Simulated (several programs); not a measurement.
# What each method gives for CdO (wurtzite)

CdO in the wurtzite structure, relaxed with r2SCAN in the unnamed code, was computed with several methods. The symmetry is P6_3mc (No. 186, hexagonal); conventional cell a = 3.650 Å, c = 5.635 Å, 16.25 Å³ an atom. Cd is surrounded by 4 O at 2.19–2.22 Å; O is surrounded by 4 Cd at 2.19–2.22 Å. Note: simulated data, non-magnetic, for a generated structure that need not be the stable one.

```
Cd O
1.0
     3.65007    0.00000    0.00000
    -1.82503    3.16105    0.00000
     0.00000    0.00000    5.63499
Cd O
2 2
Direct
  0.33333 0.66667 0.99052
  0.66667 0.33333 0.49052
  0.33333 0.66667 0.38448
  0.66667 0.33333 0.88448
```

Gaps and times are for a single point on this cell; volume and bulk modulus come from each method's own relaxation or energy curve at fixed shape, which is too stiff where a cell has free coordinates or axes. Times are rough, from shared hosts (Arm Neoverse N1; Intel Xeon Platinum 8259CL CPU @ 2.50GHz; Intel Xeon Platinum 8488C), and each method has its own mesh and cell size. A double dagger marks a value from a curve with shape and coordinates held. PM6 (MOPAC), PM7 (MOPAC), GFN1-xTB (tblite), GFN2-xTB (tblite) treat a cluster of cells at its zone centre, which samples few k points: where these miss a band edge, the gap comes out too large for that reason alone. Gaps from k meshes are read at a limited set of points (mesh, symmetry points, PBE's band edges), so each method's own least gap may be somewhat smaller. xTB and the PM methods were fitted mostly to molecules, and can miss a solid's gap by electronvolts. Minimal bases can be far off for gaps. Times of the plane-wave ladder aren't listed, since it ran on unlike processors and cards. d marks a direct gap, i an indirect one (no mark: not told apart), a dash a value that wasn't computed or didn't pass its checks.

| method | kind | gap (eV) | own volume (Å³/atom) | bulk modulus (GPa) | atoms computed | processor time |
| --- | --- | --- | --- | --- | --- | --- |
| PBEsol | semilocal | – | 16.09 | – | 4 | – |
| light PBE (260 eV and a coarse mesh) | light plane-wave | 0 | – | – | 4 | 2.1 s |
| PM7 (MOPAC) | semi-empirical | 7.64 | – | – | cluster | – |
| GFN1-xTB (tblite) | tight binding | 0.03 | – | – | cluster | – |
| PM6 (MOPAC) | semi-empirical | 3.21 | – | – | cluster | – |
| LDA | semilocal | 0 | 15.47 | – | 4 | – |
| GFN2-xTB (tblite) | tight binding | 0 | – | – | cluster | – |
| PBE | semilocal | 0 | 16.90 | 92‡ | 4 | – |
| PBE/SZV (CP2K) | small basis | 0 | 17.66‡ | 91‡ | 4 | – |
| r2SCAN | semilocal | 0.18 d | 16.25 | 109‡ | 4 | – |
| PBE/DZVP (CP2K) | small basis | 0 | 17.17‡ | 90‡ | 4 | – |
| HSE06 | hybrid | 1.12 d | 16.31 | – | 4 | – |
| PBE+SOC | semilocal | 0.05 d | – | – | 4 | – |
| PBE/single zeta (GPAW) | small basis | 0.02 d | – | – | 4 | – |
| PBE0 | hybrid | 1.76 d | – | – | 4 | – |
| HSE06+SOC | hybrid | 1.10 d | – | – | 4 | – |

Against HSE06 (1.12 eV) and with closed or daggered gaps left aside, the nearest gap at the points sampled is that of HSE06+SOC (-0.02 eV) and the farthest that of PM7 (MOPAC) (+6.52 eV). HSE06 is only a yardstick of convenience, and nearness to it can be luck.

Volumes against r2SCAN's: PBEsol -1.0 %, LDA -4.8 %, PBE +4.0 %, HSE06 +0.3 %.

With PBE the bands overlap or touch, or nearly. Semilocal functionals can close a real gap, so this doesn't show a metal; small gaps of other methods may in turn close between the points read or with spin-orbit coupling, and the solid may be a semimetal.

Only the rows marked +SOC include spin-orbit coupling.
